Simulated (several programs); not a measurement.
# Many methods on one cell: AlGaN2 (ordering on wurtzite)

AlGaN2, ordered on the wurtzite lattice (P3m1) with 4 atoms a cell, relaxed with r2SCAN in the unnamed code, was computed with several methods. Space group P3m1 (No. 156), trigonal; a = 3.143 Å, c = 5.093 Å in the conventional setting, 10.90 Å³ an atom. Al has 4 N at 1.89–1.90 Å; Ga has 4 N at 1.93–1.96 Å; N has 1 Al at 1.89 Å and 3 Ga at 1.93 Å; N has 3 Al at 1.90 Å and 1 Ga at 1.96 Å. Note: simulated data, non-magnetic, for a generated structure that need not be the stable one.

```yaml
crystal:
  lattice:
    - [3.14343, 0.00000, 0.00000]
    - [-1.57171, 2.72229, 0.00000]
    - [0.00000, 0.00000, 5.09298]
  atoms:
    - { symbol: Al, position: [0.33333, 0.66667, 0.99727] }
    - { symbol: Ga, position: [0.66667, 0.33333, 0.49927] }
    - { symbol: N, position: [0.33333, 0.66667, 0.36903] }
    - { symbol: N, position: [0.66667, 0.33333, 0.88442] }
```

Gaps and times are for a single point on this cell; volume and bulk modulus come from each method's own relaxation or energy curve at fixed shape, which is too stiff where a cell has free coordinates or axes. Times are rough, from shared hosts (Arm Neoverse N1; Arm Neoverse V1; Arm Neoverse V2), and each method has its own mesh and cell size. A double dagger marks a value from a curve with shape and coordinates held. PM6 (MOPAC), PM7 (MOPAC), GFN1-xTB (tblite), GFN2-xTB (tblite) treat a cluster of cells at its zone centre, which samples few k points: where these miss a band edge, the gap comes out too large for that reason alone. Gaps from k meshes are read at a limited set of points (mesh, symmetry points, PBE's band edges), so each method's own least gap may be somewhat smaller. xTB and the PM methods were fitted mostly to molecules, and can miss a solid's gap by electronvolts. Minimal bases can be far off for gaps. Times of the plane-wave ladder aren't listed, since it ran on unlike processors and cards. GLLB-SC's gap includes the derivative discontinuity. G0W0 is at finite bands, cutoff and mesh. d marks a direct gap, i an indirect one (no mark: not told apart), a dash a value that wasn't computed or didn't pass its checks.

```json
{"method": "light PBE (260 eV and a coarse mesh)", "kind": "light plane-wave", "gap (eV)": "2.61 d", "own volume (Å³/atom)": "–", "bulk modulus (GPa)": "–", "atoms computed": "4", "processor time": "1.3 s"}
{"method": "PBE", "kind": "semilocal", "gap (eV)": "2.90 d", "own volume (Å³/atom)": "11.20", "bulk modulus (GPa)": "184‡", "atoms computed": "4", "processor time": "–"}
{"method": "PBE/SZV (CP2K)", "kind": "small basis", "gap (eV)": "3.02 d", "own volume (Å³/atom)": "11.78‡", "bulk modulus (GPa)": "166‡", "atoms computed": "4", "processor time": "–"}
{"method": "PM7 (MOPAC)", "kind": "semi-empirical", "gap (eV)": "7.79", "own volume (Å³/atom)": "–", "bulk modulus (GPa)": "–", "atoms computed": "cluster", "processor time": "–"}
{"method": "PM6 (MOPAC)", "kind": "semi-empirical", "gap (eV)": "6.36", "own volume (Å³/atom)": "–", "bulk modulus (GPa)": "–", "atoms computed": "cluster", "processor time": "–"}
{"method": "GLLB-SC (GPAW)", "kind": "model potential", "gap (eV)": "4.18", "own volume (Å³/atom)": "–", "bulk modulus (GPa)": "–", "atoms computed": "4", "processor time": "–"}
{"method": "GFN1-xTB (tblite)", "kind": "tight binding", "gap (eV)": "1.17", "own volume (Å³/atom)": "–", "bulk modulus (GPa)": "–", "atoms computed": "cluster", "processor time": "–"}
{"method": "r2SCAN", "kind": "semilocal", "gap (eV)": "3.39 d", "own volume (Å³/atom)": "10.90", "bulk modulus (GPa)": "205‡", "atoms computed": "4", "processor time": "–"}
{"method": "GFN2-xTB (tblite)", "kind": "tight binding", "gap (eV)": "2.37", "own volume (Å³/atom)": "–", "bulk modulus (GPa)": "–", "atoms computed": "cluster", "processor time": "–"}
{"method": "PBE/single zeta (GPAW)", "kind": "small basis", "gap (eV)": "2.99 d", "own volume (Å³/atom)": "–", "bulk modulus (GPa)": "–", "atoms computed": "4", "processor time": "–"}
{"method": "PBE/DZVP (CP2K)", "kind": "small basis", "gap (eV)": "2.91 d", "own volume (Å³/atom)": "11.27‡", "bulk modulus (GPa)": "180‡", "atoms computed": "4", "processor time": "–"}
{"method": "PBE+SOC", "kind": "semilocal", "gap (eV)": "2.89 d", "own volume (Å³/atom)": "–", "bulk modulus (GPa)": "–", "atoms computed": "4", "processor time": "–"}
{"method": "PBE0", "kind": "hybrid", "gap (eV)": "4.92 d", "own volume (Å³/atom)": "–", "bulk modulus (GPa)": "–", "atoms computed": "4", "processor time": "–"}
{"method": "HSE06", "kind": "hybrid", "gap (eV)": "4.21 d", "own volume (Å³/atom)": "–", "bulk modulus (GPa)": "–", "atoms computed": "4", "processor time": "–"}
{"method": "G0W0@PBE (140 eV screening cutoff)", "kind": "many-body", "gap (eV)": "4.28", "own volume (Å³/atom)": "–", "bulk modulus (GPa)": "–", "atoms computed": "4", "processor time": "–"}
{"method": "G0W0@HSE06 (140 eV screening cutoff)", "kind": "many-body", "gap (eV)": "4.88", "own volume (Å³/atom)": "–", "bulk modulus (GPa)": "–", "atoms computed": "4", "processor time": "–"}
{"method": "G0W0@r2SCAN (210 eV screening cutoff)", "kind": "many-body", "gap (eV)": "4.56", "own volume (Å³/atom)": "–", "bulk modulus (GPa)": "–", "atoms computed": "4", "processor time": "–"}
```

Against HSE06 (4.21 eV) and with closed or daggered gaps left aside, the nearest gap at the points sampled is that of GLLB-SC (GPAW) (-0.03 eV) and the farthest that of PM7 (MOPAC) (+3.58 eV). HSE06 is only a yardstick of convenience: for gaps this wide it usually falls short of measured ones, so a larger value can be the better one.

Volumes against r2SCAN's: PBE +2.8 %.

Only the rows marked +SOC include spin-orbit coupling.
